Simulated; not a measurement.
Computed with an electronic-structure code, DFT PBE, scalar-relativistic, plane waves, PAW. Settings: cutoff 420 eV, Γ-centred meshes spaced at most about 0.3 Å⁻¹, and about 0.25 Å⁻¹ or finer for metals (2π included), Gaussian smearing. No spin polarisation.

Temperature and zero-point effects are left out.

Two relaxed structures of Ti₃Ge₄:

A.

```
CELL_PARAMETERS angstrom
-3.89227 3.89227 3.89227
3.89227 -3.89227 3.89227
3.89227 3.89227 -3.89227
ATOMIC_POSITIONS crystal
Ti 0.12500 0.75000 0.87500
Ti 0.75000 0.87500 0.12500
Ti 0.62500 0.37500 0.25000
Ti 0.87500 0.12500 0.75000
Ti 0.37500 0.25000 0.62500
Ti 0.25000 0.62500 0.37500
Ge 0.50000 0.00000 0.84249
Ge 0.65751 0.65751 0.65751
Ge 0.34249 0.50000 0.00000
Ge 0.00000 0.34249 0.50000
Ge 0.84249 0.50000 0.00000
Ge 0.00000 0.84249 0.50000
Ge 0.50000 0.00000 0.34249
Ge 0.15751 0.15751 0.15751
```

B.

```
CELL_PARAMETERS angstrom
2.98532 0.00000 0.00000
-1.49266 2.58536 0.00000
0.00000 0.00000 15.08429
ATOMIC_POSITIONS crystal
Ti 0.00000 0.00000 0.21738
Ti 0.00000 0.00000 0.78262
Ti 0.00000 0.00000 0.50000
Ge 0.33333 0.66667 0.35911
Ge 0.66667 0.33333 0.64089
Ge 0.66667 0.33333 0.92304
Ge 0.33333 0.66667 0.07696
```

Question: Which is lower in energy, and by how much?

Answer: B is lower, by 8 meV/atom. A has space group I-43d (No. 220), 16.8 Å³/atom and no gap on its mesh; B has space group P-3m1 (No. 164), 16.6 Å³/atom and no gap. Counting Ge atoms around Ti (those within 1.25 times the shortest such distance or 1.15 times the sum of covalent radii, 1.27 where that leaves under three), A has Ti 8 and B has Ti 6. In A, Ti has 8 Ge at 2.66–2.73 Å; around Ge lie 6 Ti at 2.66–2.73 Å and 3 Ge at 2.93 Å. In B, around Ti on a site of symmetry 3m lie 6 Ge at 2.73–2.75 Å and 6 Ti at 2.99 Å; around Ti on a site of symmetry -3m lie 6 Ge at 2.74 Å and 6 Ti at 2.99 Å; Ge on its first site has 6 Ti at 2.74–2.75 Å and 6 Ge at 2.99 Å; 1 more site not described. Both come from invented guesses. The lowest form computed isn't among them: it has space group I4/mmm (No. 139), 16.3 Å³/atom and lies 26 meV/atom below the best shown.

For metals, differences of a few meV/atom aren't resolved. Cells relaxed within their symmetry can be saddle points. Some structure types and database cells were kept out of the candidates from the start, so a known form may be missing.
